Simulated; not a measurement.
# SnGe: the cost of one run

Program: an electronic-structure code. Level of theory: DFT PBE, scalar-relativistic, plane waves, PAW. These are calculated values, not measurements.

**1. The structure to begin with**

It takes space group Pm-3m (No. 221, cubic). The conventional cell has a = 3.698 Å, b = 3.698 Å, c = 3.698 Å, α = 90.00°, β = 90.00°, γ = 90.00°. Around Sn (site symmetry m-3m) lie 8 Ge at 3.20 Å. Around Ge (site symmetry m-3m) lie 8 Sn at 3.20 Å.

Structure file:

```
Sn Ge
1.0
     3.69793    0.00000    0.00000
     0.00000    3.69793    0.00000
     0.00000    0.00000    3.69793
Sn Ge
1 1
Direct
  0.00000 0.00000 0.00000
  0.50000 0.50000 0.50000
```

The cell was made up by rule, so the compound may not exist in this form.

This is a trial structure, the caesium chloride prototype, and another one may lie lower.

**2. Coarse point 1 of the search for the rest volume**

Input file input.yaml:

```yaml
crystal:
  lattice:
    - [3.6979284742, 0.0, 0.0]
    - [0.0, 3.6979284742, 0.0]
    - [0.0, 0.0, 3.6979284742]
  atoms:
    - { symbol: Sn, position: [0.0, 0.0, 0.0] }
    - { symbol: Ge, position: [0.5, 0.5, 0.5] }
basis:
  ecutwfc: 420
kpoints:
  mp_grid: { grid: [6, 6, 6] }
hamiltonian:
  xc: pbe
scf:
  occupations: { method: gaussian, width: 0.05 }
output:
  forces: true
  stress: true
  eigenvalues: true
```

Launch:

```bash
$ dft run input.yaml --threads 1 --pin off --max-ram 1228MiB --backend cpu --events-out ev --progress --plain --runs-dir out
```

**Question.** How long does this run take on 1 thread of Arm Neoverse N1, shared host, and how much memory does it need?

About 3.4 s, with a peak of 0.35 GiB.
